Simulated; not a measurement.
Hf started on an O site in monoclinic HfO2, 96 atoms, charge +1 (first site at 0.464, 0.419, 0.580 in fractions of the cell)

All numbers come from an electronic-structure code (PAW, plane waves, no spin–orbit coupling) at the single k point (¼, ¼, ¼) without its symmetry partners. The atoms were relaxed with PBEsol in a fixed cell; other functionals are single points on those atoms unless said otherwise. The valence top and gap of the host come from its small cell on a dense mesh, with the band extrema sought between the mesh points, lined up by the mean potential, PBEsol gap 3.97 eV, HSE06 gap 5.67 eV. The charge correction uses an assumed dielectric constant of 18.

Relaxed structure:

```yaml
crystal:
  lattice:
    - [10.19203, 0.00000, -0.02812]
    - [0.00000, 10.35305, 0.00000]
    - [-1.73065, 0.00000, 10.39827]
  atoms:
    - { symbol: Hf, position: [0.13676, 0.01986, 0.10226] }
    - { symbol: Hf, position: [0.13433, 0.01910, 0.60172] }
    - { symbol: Hf, position: [0.13311, 0.51935, 0.11136] }
    - { symbol: Hf, position: [0.13489, 0.52035, 0.60607] }
    - { symbol: Hf, position: [0.63741, 0.02219, 0.10063] }
    - { symbol: Hf, position: [0.64043, 0.02037, 0.60039] }
    - { symbol: Hf, position: [0.63884, 0.51837, 0.10023] }
    - { symbol: Hf, position: [0.65785, 0.52042, 0.59350] }
    - { symbol: Hf, position: [0.35875, 0.26557, 0.15157] }
    - { symbol: Hf, position: [0.35706, 0.25432, 0.64221] }
    - { symbol: Hf, position: [0.36233, 0.77108, 0.14767] }
    - { symbol: Hf, position: [0.36132, 0.78287, 0.64794] }
    - { symbol: Hf, position: [0.86051, 0.26908, 0.14229] }
    - { symbol: Hf, position: [0.86349, 0.26885, 0.64275] }
    - { symbol: Hf, position: [0.85684, 0.77144, 0.14043] }
    - { symbol: Hf, position: [0.86106, 0.77192, 0.64349] }
    - { symbol: Hf, position: [0.36631, 0.47664, 0.39803] }
    - { symbol: Hf, position: [0.34752, 0.47694, 0.92115] }
    - { symbol: Hf, position: [0.36304, 0.97645, 0.39374] }
    - { symbol: Hf, position: [0.36070, 0.97915, 0.89756] }
    - { symbol: Hf, position: [0.86553, 0.47800, 0.38917] }
    - { symbol: Hf, position: [0.86180, 0.47851, 0.89184] }
    - { symbol: Hf, position: [0.85859, 0.97795, 0.39198] }
    - { symbol: Hf, position: [0.86034, 0.97903, 0.89324] }
    - { symbol: Hf, position: [0.13832, 0.22645, 0.35327] }
    - { symbol: Hf, position: [0.13831, 0.22728, 0.85469] }
    - { symbol: Hf, position: [0.13366, 0.73152, 0.34971] }
    - { symbol: Hf, position: [0.13608, 0.72916, 0.85574] }
    - { symbol: Hf, position: [0.63924, 0.22694, 0.35190] }
    - { symbol: Hf, position: [0.63832, 0.23013, 0.84886] }
    - { symbol: Hf, position: [0.64009, 0.72650, 0.35024] }
    - { symbol: Hf, position: [0.63940, 0.72893, 0.84902] }
    - { symbol: Hf, position: [0.43484, 0.51449, 0.70477] }
    - { symbol: O, position: [0.03590, 0.16889, 0.16728] }
    - { symbol: O, position: [0.03900, 0.16923, 0.66851] }
    - { symbol: O, position: [0.03247, 0.67051, 0.16837] }
    - { symbol: O, position: [0.03722, 0.66946, 0.67050] }
    - { symbol: O, position: [0.53517, 0.16823, 0.16945] }
    - { symbol: O, position: [0.53843, 0.17333, 0.66180] }
    - { symbol: O, position: [0.53580, 0.66784, 0.16479] }
    - { symbol: O, position: [0.54450, 0.68146, 0.65677] }
    - { symbol: O, position: [0.46424, 0.41511, 0.08808] }
    - { symbol: O, position: [0.46412, 0.91869, 0.07941] }
    - { symbol: O, position: [0.46221, 0.92695, 0.57912] }
    - { symbol: O, position: [0.95851, 0.42099, 0.07972] }
    - { symbol: O, position: [0.96458, 0.41777, 0.57602] }
    - { symbol: O, position: [0.96246, 0.91856, 0.07721] }
    - { symbol: O, position: [0.96272, 0.91817, 0.57610] }
    - { symbol: O, position: [0.46323, 0.32355, 0.33745] }
    - { symbol: O, position: [0.46706, 0.33951, 0.82144] }
    - { symbol: O, position: [0.46416, 0.82575, 0.33055] }
    - { symbol: O, position: [0.46624, 0.83379, 0.82857] }
    - { symbol: O, position: [0.96516, 0.32940, 0.32685] }
    - { symbol: O, position: [0.96675, 0.33129, 0.82736] }
    - { symbol: O, position: [0.96099, 0.83042, 0.32523] }
    - { symbol: O, position: [0.96407, 0.83245, 0.82773] }
    - { symbol: O, position: [0.03291, 0.07908, 0.41738] }
    - { symbol: O, position: [0.03591, 0.08053, 0.91821] }
    - { symbol: O, position: [0.04675, 0.57769, 0.41959] }
    - { symbol: O, position: [0.03670, 0.57899, 0.92153] }
    - { symbol: O, position: [0.53787, 0.07605, 0.41455] }
    - { symbol: O, position: [0.53360, 0.08495, 0.91736] }
    - { symbol: O, position: [0.54379, 0.57210, 0.41339] }
    - { symbol: O, position: [0.52625, 0.57785, 0.90928] }
    - { symbol: O, position: [0.22343, 0.37823, 0.24438] }
    - { symbol: O, position: [0.23313, 0.38579, 0.74418] }
    - { symbol: O, position: [0.22301, 0.87905, 0.23955] }
    - { symbol: O, position: [0.22116, 0.88424, 0.74185] }
    - { symbol: O, position: [0.72370, 0.37803, 0.23592] }
    - { symbol: O, position: [0.72935, 0.37678, 0.73431] }
    - { symbol: O, position: [0.72139, 0.87796, 0.23620] }
    - { symbol: O, position: [0.72374, 0.87958, 0.73809] }
    - { symbol: O, position: [0.27725, 0.12660, 0.01008] }
    - { symbol: O, position: [0.27242, 0.11907, 0.50476] }
    - { symbol: O, position: [0.27066, 0.62823, 0.01964] }
    - { symbol: O, position: [0.30127, 0.61093, 0.53528] }
    - { symbol: O, position: [0.77549, 0.12919, 0.00578] }
    - { symbol: O, position: [0.77687, 0.12853, 0.50648] }
    - { symbol: O, position: [0.77168, 0.62848, 0.00296] }
    - { symbol: O, position: [0.78835, 0.63433, 0.49952] }
    - { symbol: O, position: [0.27567, 0.11867, 0.25905] }
    - { symbol: O, position: [0.27694, 0.12215, 0.76070] }
    - { symbol: O, position: [0.27428, 0.62130, 0.26822] }
    - { symbol: O, position: [0.27919, 0.62835, 0.76833] }
    - { symbol: O, position: [0.77611, 0.11965, 0.25585] }
    - { symbol: O, position: [0.77685, 0.12058, 0.75645] }
    - { symbol: O, position: [0.77726, 0.61842, 0.25266] }
    - { symbol: O, position: [0.78282, 0.62213, 0.75529] }
    - { symbol: O, position: [0.22955, 0.36242, 0.49232] }
    - { symbol: O, position: [0.21344, 0.36220, 0.00061] }
    - { symbol: O, position: [0.22370, 0.86238, 0.48971] }
    - { symbol: O, position: [0.22396, 0.86938, 0.99091] }
    - { symbol: O, position: [0.72960, 0.36978, 0.48408] }
    - { symbol: O, position: [0.72130, 0.37096, 0.98470] }
    - { symbol: O, position: [0.72175, 0.87110, 0.48754] }
    - { symbol: O, position: [0.72183, 0.87091, 0.98611] }
```

Chemical potentials μ are those of reference phases of the elements at zero temperature by the same functional (the usual solids, diamond for C, grey Sn, and the molecules H2, N2, O2, F2, Cl2, Br2 and S8).

```
functional  E(defect) − E(host) − Σ nμ + q·E_VBM (eV)  monopole (eV)  alignment (eV)  formation energy at E_F = VBM (eV)  moment (μB)                wall time, shared host
    PBEsol                                       6.66           0.11            0.29                                7.06          1.0  2.1 min on NVIDIA GB300 (relaxation)
     HSE06                                       6.56           0.11            0.29                                6.96          1.0               2.9 min on NVIDIA GB300
```

HSE06 one-electron levels near the gap (the ten most localised at most), from the host's valence top, not corrected for the charge's images:

| level (eV) | spin | filling | atoms sharing it | element of the atom with most weight |
| --- | --- | --- | --- | --- |
| -0.16 | up | 1.00 | 16.2 | O |
| -0.16 | down | 1.00 | 16.4 | O |
| -0.10 | up | 1.00 | 21.9 | O |
| -0.10 | down | 1.00 | 22.1 | O |
| 3.02 | up | 1.00 | 7.4 | Hf |
| 3.11 | down | 1.00 | 7.6 | Hf |
| 3.87 | up | 1.00 | 6.8 | Hf |
| 4.07 | down | 1.00 | 6.7 | Hf |
| 4.12 | up | 1.00 | 7.3 | Hf |
| 5.59 | down | 0.00 | 19.8 | Hf |

All elements are taken at their own reference at once; growth conditions shift these energies, within the limits that competing phases set.

One k point and a cell of this size can leave errors of several tenths of an eV in such numbers.
